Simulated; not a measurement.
This guess for Ir₄W is about to be relaxed.

```yaml
crystal:
  lattice:
    - [2.35879, -3.16585, 0.00000]
    - [2.35879, 3.16585, 0.00000]
    - [0.00000, 0.00000, 5.46113]
  atoms:
    - { symbol: Ir, position: [0.00000, 0.50000, 0.27405] }
    - { symbol: Ir, position: [0.50000, 0.00000, 0.72595] }
    - { symbol: Ir, position: [0.00000, 0.50000, 0.72595] }
    - { symbol: Ir, position: [0.50000, 0.00000, 0.27405] }
    - { symbol: W, position: [0.00000, 0.00000, 0.50000] }
```

The calculation used an electronic-structure code, DFT PBE, scalar-relativistic, plane waves, PAW. Cutoff 420 eV, Gaussian smearing, Γ-centred meshes. Cell and atoms relax first on a coarse mesh, the cell is then made exact in the group found at 0.06 to 0.08 Å, and last on a converged mesh; the steps can't lower the symmetry of their start. No spin polarisation.

A guess keeps its type if space group and coordination stay and the shape of the cell changes little (axis ratios within about 15 %, angles within 6°); the volume may change.

Problem. Does this structure survive the relaxation?

Solution. It doesn't keep its type. The symmetry goes from Cmmm (No. 65) to P4/mmm (No. 123). The volume per atom grows by 7.5 %, from 16.3 to 17.5 Å³. The shortest distance goes from 2.33 Å (Ir–W) to 2.50 Å (Ir–Ir). Counting neighbours within 15 % of an atom's shortest distance, the start has Ir 5, W 8 and the end Ir 7, W 8. In detail, at the end around Ir lie 1 Ir at 2.50 Å, 2 W at 2.58 Å and 4 Ir at 2.71 Å; W is surrounded by 8 Ir at 2.58 Å.

```
CELL_PARAMETERS angstrom
3.83280 0.00000 0.00000
0.00000 3.83280 0.00000
0.00000 0.00000 5.96658
ATOMIC_POSITIONS crystal
Ir 0.00000 0.50000 0.20971
Ir 0.50000 0.00000 0.79029
Ir 0.00000 0.50000 0.79029
Ir 0.50000 0.00000 0.20971
W 0.00000 0.00000 0.50000
```

The zero of energy is the elements' standard structures at the same level; no fitted shifts are applied.

Problem. At what energy does it end?

Solution. +0.55 eV/atom. A positive value: parting into the elements would lower its energy.

The last run used an 8×8×6 mesh (in the run's order of axes) for its 5-atom cell and Gaussian smearing of 0.10 eV. Spin–orbit coupling, which can matter for Ir and W, is left out. A structure relaxed within its symmetry needn't be a true minimum. Another cell of the same search, in P4/mmm, lies 89 meV/atom lower, so this cell isn't the stable form at this level.

Wall times with 5 atoms in the input, where recorded: PBE single point, 12 s; PBE cell relaxation (3 runs), 24 to 61 s each. They ran on one thread of Intel Xeon Platinum 8375C (Ice Lake). Launch command: `dft run input.yaml --threads 1 --pin off --max-ram 2560MiB --backend cpu --events-out ev --progress --plain --runs-dir out`. The times give a sense of scale, and aren't a controlled comparison. The hosts were shared, so the times are rough. The program was a development build.
